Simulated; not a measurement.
Computed with an electronic-structure code, DFT PBE, scalar-relativistic, plane waves, PAW. Settings: cutoff 420 eV, Γ-centred meshes spaced at most about 0.3 Å⁻¹, and about 0.25 Å⁻¹ or finer for metals (2π included), Gaussian smearing. No spin polarisation in the final relaxations.

These are static total energies at zero pressure. All come from trial cells, and lower structures may exist.

Task: Order these relaxed structures of SnCl3 by energy, lowest first, with the energy over the lowest of them.
A.

Space group P4/mmm (No. 123). a = 3.492 Å, b = 3.492 Å, c = 9.835 Å, α = 90.00°, β = 90.00°, γ = 90.00°
| atom | site | symmetry | x | y | z |
| --- | --- | --- | --- | --- | --- |
| Sn | 1a | 4/mmm | 0.0000 | 0.0000 | 0.0000 |
| Cl | 2h | 4mm | 0.5000 | 0.5000 | 0.8322 |
| Cl | 1b | 4/mmm | 0.0000 | 0.0000 | 0.5000 |

B.

Space group I4/mmm (No. 139). a = 4.222 Å, b = 4.222 Å, c = 10.577 Å, α = 90.00°, β = 90.00°, γ = 90.00°
```
atom  site  symmetry       x       y       z
  Sn    2b     4/mmm  0.5000  0.5000  0.0000
  Cl    2a     4/mmm  0.0000  0.0000  0.0000
  Cl    4d      -4m2  0.0000  0.5000  0.2500
```

C.

Space group Pm-3m (No. 221). a = 4.550 Å, b = 4.550 Å, c = 4.550 Å, α = 90.00°, β = 90.00°, γ = 90.00°
```csv
atom,site,symmetry,x,y,z
Sn,1a,m-3m,0.0000,0.0000,0.0000
Cl,3c,4/mm.m,0.0000,0.5000,0.5000
```

D.

Space group Pm-3m (No. 221). a = 5.221 Å, b = 5.221 Å, c = 5.221 Å, α = 90.00°, β = 90.00°, γ = 90.00°
```csv
atom,site,symmetry,x,y,z
Sn,1b,m-3m,0.5000,0.5000,0.5000
Cl,3c,4/mm.m,0.0000,0.5000,0.5000
```

Result: D (0 meV/atom), B (478 meV/atom), A (509 meV/atom), C (549 meV/atom). Forms: D ReO3 type, Pm-3m; B I4/mmm; A P4/mmm; C Pm-3m. Counting Cl atoms around Sn (those within 1.25 times the shortest such distance or 1.15 times the sum of covalent radii; a plus sign parts nearer from farther groups; the shortest distance is added where it is long for a bond): D has Sn 6; B has Sn 4+8 from 3.0 Å; A has Sn 8 from 3.0 Å; C has Sn 12 from 3.2 Å.

Weakly bound directions are ill-defined at this level, which has no dispersion term (I4/mmm, P4/mmm), and this can change margins and order among such cells. In Pm-3m at 35.6 Å³/atom, I4/mmm, P4/mmm, Pm-3m at 23.5 Å³/atom an odd number of electrons in the primitive cell allows no gap without spin; a larger cell or a magnetic state could open one. A magnetic state wasn't ruled out in cells without spin, among them I4/mmm, P4/mmm, Pm-3m at 23.5 Å³/atom. Cells relaxed within their symmetry can be saddle points. Some structure types and database cells were kept out of the candidates from the start, so a known form may be missing.

Timing: 4 of the runs behind this (PBE cell relaxation; inputs of 4 atoms) needed 12 to 79 s of wall time each, on one thread of Intel Xeon 6975P-C (Granite Rapids). Launch command: `dft run input.yaml --threads 1 --pin off --max-ram 2560MiB --backend cpu --events-out ev --progress --plain --runs-dir out`. The hosts were shared, and the program was a development build.
